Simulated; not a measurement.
All numbers below come from an electronic-structure code, DFT PBE, scalar-relativistic, plane waves, PAW. Settings: cutoff 420 eV, Γ-centred meshes spaced at most about 0.3 Å⁻¹, and about 0.25 Å⁻¹ or finer for metals (2π included), Gaussian smearing. No spin polarisation in the final relaxations.

Temperature and zero-point effects are left out. All come from trial cells, and lower structures may exist.

Task: Which of these relaxed structures of SrPt2 is the lowest in energy?
A.

Space group P-3m1 (No. 164). a = 3.178 Å, b = 3.178 Å, c = 7.049 Å, α = 90.00°, β = 90.00°, γ = 120.00°
```json
{"atom": "Sr", "site": "1b", "symmetry": "-3m.", "x": "0.0000", "y": "0.0000", "z": "0.5000"}
{"atom": "Pt", "site": "2d", "symmetry": "3m.", "x": "0.3333", "y": "0.6667", "z": "0.8414"}
```

B.

Space group Fm-3m (No. 225). a = 6.722 Å, b = 6.722 Å, c = 6.722 Å, α = 90.00°, β = 90.00°, γ = 90.00°
```csv
atom,site,symmetry,x,y,z
Sr,4b,m-3m,0.5000,0.0000,0.0000
Pt,8c,-43m,0.2500,0.7500,0.7500
```

Result: A. It has space group P-3m1 (No. 164); the next, B, with the fluorite type, space group Fm-3m (No. 225), lies 131 meV/atom higher. Counting all near atoms (those within 1.25 times the shortest distance at each site; a plus sign parts nearer from farther groups), the lowest has Sr 12, Pt 12 and the next has Sr 8, Pt 4+6. Even the lowest lies +0.19 eV/atom against the elements.

These runs have no spin–orbit coupling, which can matter for Pt. Cells relaxed within their symmetry can be saddle points. Some types were kept out of the candidates beforehand, so the set may lack a known form.

Timing: of two of the runs behind this (PBE cell relaxation; inputs of 3 atoms), the shorter took 16 s of wall time and the longer 1.8 min, on one thread of Arm Neoverse V2. Launch command: `dft run input.yaml --threads 1 --pin off --max-ram 2048MiB --backend cpu --events-out ev --progress --plain --runs-dir out`. The hosts were shared, and the program was a development build.
